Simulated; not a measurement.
These are results of an electronic-structure code, DFT PBE, scalar-relativistic, plane waves, PAW, and for the lanthanide a 4f-in-core norm-conserving potential, not measurements. All cells share a 630 eV cutoff and Γ-centred k meshes spaced at most about 0.3 Å⁻¹ (about 0.25 or finer for metals, 2π included). No spin polarisation.

All energies are static (0 K, no zero-point motion).

**Question.** Order these relaxed structures of Dy2BiP3 by energy, lowest first, with the energy over the lowest of them.
A.

```cif
data_structure
_symmetry_space_group_name_H-M 'P6/mmm'
_symmetry_Int_Tables_number 191
_cell_length_a 6.2015
_cell_length_b 6.2015
_cell_length_c 4.2038
_cell_angle_alpha 90.000
_cell_angle_beta 90.000
_cell_angle_gamma 120.000
_cell_volume 140.01
loop_
_atom_site_label
_atom_site_type_symbol
_atom_site_symmetry_multiplicity
_atom_site_Wyckoff_symbol
_atom_site_fract_x
_atom_site_fract_y
_atom_site_fract_z
_atom_site_occupancy
Dy1 Dy 2 c 0.33333 0.66667 0.00000 1
Bi1 Bi 1 a 0.00000 0.00000 0.00000 1
P1 P 3 g 0.50000 0.00000 0.50000 1
```

B.

```cif
data_structure
_symmetry_space_group_name_H-M 'P-6m2'
_symmetry_Int_Tables_number 187
_cell_length_a 4.5252
_cell_length_b 4.5252
_cell_length_c 7.6921
_cell_angle_alpha 90.000
_cell_angle_beta 90.000
_cell_angle_gamma 120.000
_cell_volume 136.41
loop_
_atom_site_label
_atom_site_type_symbol
_atom_site_symmetry_multiplicity
_atom_site_Wyckoff_symbol
_atom_site_fract_x
_atom_site_fract_y
_atom_site_fract_z
_atom_site_occupancy
Dy1 Dy 2 h 0.33333 0.66667 0.28857 1
Bi1 Bi 1 e 0.66667 0.33333 0.00000 1
P1 P 1 f 0.66667 0.33333 0.50000 1
P2 P 1 a 0.00000 0.00000 0.00000 1
P3 P 1 b 0.00000 0.00000 0.50000 1
```

**Answer.** A (0 meV/atom), B (207 meV/atom). Forms: A P6/mmm; B P-6m2. Counting P atoms around Bi and Dy (those within 1.25 times the shortest such distance or 1.15 times the sum of covalent radii, 1.27 where that leaves under three; a plus sign parts nearer from farther groups; the shortest distance is added where it exceeds 1.18 times the sum of covalent radii): A has Dy 6, Bi 12 from 3.7 Å; B has Dy 6+3, Bi 3. Both come from invented guesses.

These runs have no spin–orbit coupling, which can matter for Bi. Cells relaxed within their symmetry can be saddle points. Some types were kept out of the candidates beforehand, so the set may lack a known form.

The lanthanide is trivalent by construction, without f bands, f moments or other valences.
